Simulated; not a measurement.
## Mn started on an In site in zincblende InP, 64 atoms, charge +2

Theory: DFT, PBEsol, PAW, plane waves.

Command:

```sh
dft run in.yaml --threads 8 --pin off --max-ram 118750MiB --runs-dir r --events-out ev --progress --plain --backend cuda --devices 0, --max-vram 170GiB
```

The input less its lattice and atoms (starting moments on atoms near the defect: 2 μB in all):

```yaml
crystal:
  symmetry: { detect: false }
kpoints:
  mp_grid: { grid: [1, 1, 1], shift: [0.25, 0.25, 0.25] }
hamiltonian:
  xc: pbesol
total_charge: 2
magnetization:
  spin_polarized: true
scf:
  occupations: { method: fermi_dirac, width: 0.01 }
relax:
  f_tol: 0.03
  max_steps: 80
  escape_saddle: false
  adjacent_minimum: "off"
output:
  forces: true
  eigenvalues: true
  populations: true
  charged_corrections: { epsilon: 12.5 }
```

Start:

```xyz
64
Lattice="11.7560 0.0000 0.0000 0.0000 11.7560 0.0000 0.0000 0.0000 11.7560" Properties=species:S:1:pos:R:3 pbc="T T T"
In    0.0328    0.0091   11.7230
In    0.0156   11.7502    5.8848
In   11.7205    5.8882    0.0064
In    0.0341    5.8876    5.9065
In    5.8879    0.0179   11.7467
In    5.8429   11.7530    5.8841
In    5.8806    5.8716    0.0240
In    2.9412    2.8876   11.7208
In    2.9661    2.9494    5.8773
In    2.9559    8.8579    0.0054
In    2.9329    8.8056    5.8845
In    8.8106    2.9202   11.7434
In    8.8202    2.9313    5.8764
In    8.8223    8.8352   11.7040
In    8.8193    8.7987    5.8635
In    2.9469   11.7475    2.9301
In    2.9199    0.0062    8.8218
In    2.9337    5.8711    2.9789
In    2.9365    5.8833    8.8343
In    8.8348    0.0313    2.9187
In    8.8166   11.7056    8.8048
In    8.7845    5.9025    2.9060
In    8.8227    5.8470    8.8530
In    0.0065    2.9635    2.9472
In    0.0186    2.9150    8.8454
In    0.0244    8.8370    2.9159
In   11.7424    8.7992    8.8140
In    5.8691    2.9389    2.9394
In    5.8749    2.9143    8.8034
In    5.8798    8.8259    2.9590
In    5.8822    8.8225    8.8059
Mn    5.8542    5.8920    5.8880
P     1.4461    1.4700    1.4576
P     1.4784    1.4430    7.3390
P     1.4283    7.3116    1.4692
P     1.4909    7.3299    7.3270
P     7.3549    1.4672    1.4613
P     7.3267    1.4659    7.3435
P     7.3451    7.3685    1.4749
P     7.3463    7.3465    7.3629
P     4.4065    4.4061    1.4345
P     4.3844    4.3772    7.3513
P     4.3877   10.3028    1.4440
P     4.3881   10.3038    7.3706
P    10.2640    4.4057    1.4768
P    10.2772    4.4244    7.3363
P    10.3268   10.2975    1.4720
P    10.3091   10.3079    7.3390
P     4.3947    1.4683    4.4076
P     4.3870    1.4875   10.2873
P     4.4059    7.3298    4.4034
P     4.4203    7.3215   10.2881
P    10.3138    1.4742    4.4478
P    10.3219    1.4579   10.2796
P    10.2855    7.3656    4.4059
P    10.3113    7.3272   10.2691
P     1.4547    4.4303    4.4162
P     1.4527    4.4029   10.2688
P     1.4470   10.3060    4.3827
P     1.4775   10.2811   10.2884
P     7.3327    4.4080    4.4346
P     7.3588    4.4233   10.2659
P     7.3344   10.2736    4.4013
P     7.3437   10.2936   10.3268
```

Steps:

| step | energy less the first (eV) | largest force component (eV/Å) |
| --- | --- | --- |
| start | 0.000 | 0.842 |
| 1 | -0.788 | 0.354 |
| 2 | -0.874 | 0.139 |
| 3 | -0.902 | 0.195 |
| 4 | -0.949 | 0.250 |
| 5 | -0.963 | 0.265 |
| 6 | -0.997 | 0.071 |
| 7 | -1.000 | 0.036 |
| 8 | -1.001 | 0.007 |

A structure on the way, about -0.87 eV from the start:

```
In Mn P
1.0
    11.75602    0.00000    0.00000
     0.00000   11.75602    0.00000
     0.00000    0.00000   11.75602
In Mn P
31 1 32
Direct
  0.00032 0.00031 0.00041
  0.99996 0.00005 0.50087
  0.00017 0.50101 0.99986
  0.00034 0.49972 0.49971
  0.50066 0.00031 0.00034
  0.49952 0.00036 0.50012
  0.49977 0.49979 0.99992
  0.25013 0.25013 0.99962
  0.25196 0.25179 0.50000
  0.25067 0.75032 0.99980
  0.25318 0.74754 0.50105
  0.75012 0.25054 0.99977
  0.74734 0.25288 0.50130
  0.75031 0.75028 0.99988
  0.74734 0.74757 0.50188
  0.25002 0.99960 0.25019
  0.25036 0.00030 0.75035
  0.25180 0.50017 0.25158
  0.25287 0.50133 0.74723
  0.74992 0.00013 0.25060
  0.75019 0.00001 0.75079
  0.74763 0.50096 0.25267
  0.74780 0.50231 0.74731
  0.99992 0.25006 0.25028
  0.00014 0.25042 0.75010
  0.00012 0.75006 0.25042
  0.00036 0.75066 0.75034
  0.50035 0.25166 0.25179
  0.50102 0.25318 0.74768
  0.50121 0.74767 0.25276
  0.50215 0.74751 0.74734
  0.49896 0.49916 0.49879
  0.12503 0.12502 0.12486
  0.12587 0.12586 0.62434
  0.12587 0.62462 0.12573
  0.12462 0.62444 0.62418
  0.62483 0.12594 0.12577
  0.62441 0.12469 0.62445
  0.62440 0.62430 0.12467
  0.61376 0.61323 0.61352
  0.37473 0.37462 0.12481
  0.38412 0.38385 0.61344
  0.37545 0.87311 0.12639
  0.37542 0.87405 0.62491
  0.87331 0.37539 0.12616
  0.87416 0.37561 0.62464
  0.87476 0.87470 0.12503
  0.87334 0.87349 0.62430
  0.37463 0.12480 0.37442
  0.37566 0.12634 0.87288
  0.38378 0.61327 0.38362
  0.37566 0.62455 0.87397
  0.87314 0.12636 0.37559
  0.87502 0.12493 0.87467
  0.87411 0.62474 0.37558
  0.87368 0.62443 0.87339
  0.12486 0.37475 0.37461
  0.12638 0.37555 0.87304
  0.12608 0.87303 0.37551
  0.12491 0.87482 0.87484
  0.61364 0.38412 0.38416
  0.62502 0.37580 0.87399
  0.62461 0.87424 0.37578
  0.62413 0.87354 0.87364
```

End:

```xyz
64
Lattice="11.7560 0.0000 0.0000 0.0000 11.7560 0.0000 0.0000 0.0000 11.7560" Properties=species:S:1:pos:R:3 pbc="T T T"
In    0.0023    0.0021    0.0011
In   11.7550   11.7549    5.8863
In   11.7549    5.8871   11.7541
In    0.0041    5.8734    5.8723
In    5.8876   11.7547   11.7539
In    5.8738    0.0039    5.8722
In    5.8736    5.8734    0.0031
In    2.9397    2.9400    0.0058
In    2.9764    2.9766    5.8657
In    2.9380    8.8241    0.0040
In    2.9628    8.7941    5.9034
In    8.8242    2.9384    0.0039
In    8.7942    2.9632    5.9033
In    8.8206    8.8204   11.7509
In    8.7801    8.7801    5.8447
In    2.9402    0.0064    2.9390
In    2.9386    0.0045    8.8231
In    2.9768    5.8663    2.9758
In    2.9634    5.9038    8.7931
In    8.8244    0.0044    2.9374
In    8.8208   11.7514    8.8194
In    8.7940    5.9040    2.9626
In    8.7797    5.8454    8.7790
In    0.0062    2.9398    2.9390
In    0.0043    2.9384    8.8234
In    0.0043    8.8242    2.9376
In   11.7512    8.8203    8.8199
In    5.8662    2.9766    2.9758
In    5.9040    2.9629    8.7934
In    5.9037    8.7938    2.9624
In    5.8450    8.7804    8.7796
Mn    5.8509    5.8513    5.8505
P     1.4679    1.4678    1.4672
P     1.4938    1.4939    7.3391
P     1.4937    7.3396    1.4932
P     1.4643    7.3389    7.3384
P     7.3396    1.4939    1.4932
P     7.3390    1.4642    7.3382
P     7.3389    7.3390    1.4636
P     7.1328    7.1334    7.1323
P     4.4131    4.4130    1.4745
P     4.5816    4.5813    7.2033
P     4.4124   10.2676    1.4899
P     4.4097   10.2890    7.3363
P    10.2675    4.4124    1.4903
P    10.2890    4.4098    7.3366
P    10.2844   10.2843    1.4656
P    10.2528   10.2526    7.3345
P     4.4129    1.4755    4.4124
P     4.4122    1.4908   10.2671
P     4.5814    7.2043    4.5808
P     4.4094    7.3375   10.2882
P    10.2675    1.4909    4.4115
P    10.2841    1.4666   10.2835
P    10.2887    7.3375    4.4089
P    10.2524    7.3352   10.2519
P     1.4755    4.4129    4.4120
P     1.4909    4.4123   10.2667
P     1.4910   10.2677    4.4114
P     1.4668   10.2842   10.2831
P     7.2038    4.5816    4.5808
P     7.3375    4.4094   10.2880
P     7.3376   10.2887    4.4084
P     7.3357   10.2526   10.2518
```

The run converged.

Time: 17 s of wall time on one NVIDIA GB200 with 8 processor threads, on a host shared with other runs; peak host memory 2.2 GiB.

(1) How much energy did the relaxation gain, and which atom moved most?

The moment started at 2 μB and ended at 2.0 μB; no other spin state is shown. The one k point has no symmetry partners, which can distort the end along one axis.

Results:

(1) 1.00 eV in 8 steps, from a start with small random displacements; atom 40 (P) moved 0.38 Å, the median atom 0.04 Å (drift of the whole cell removed).
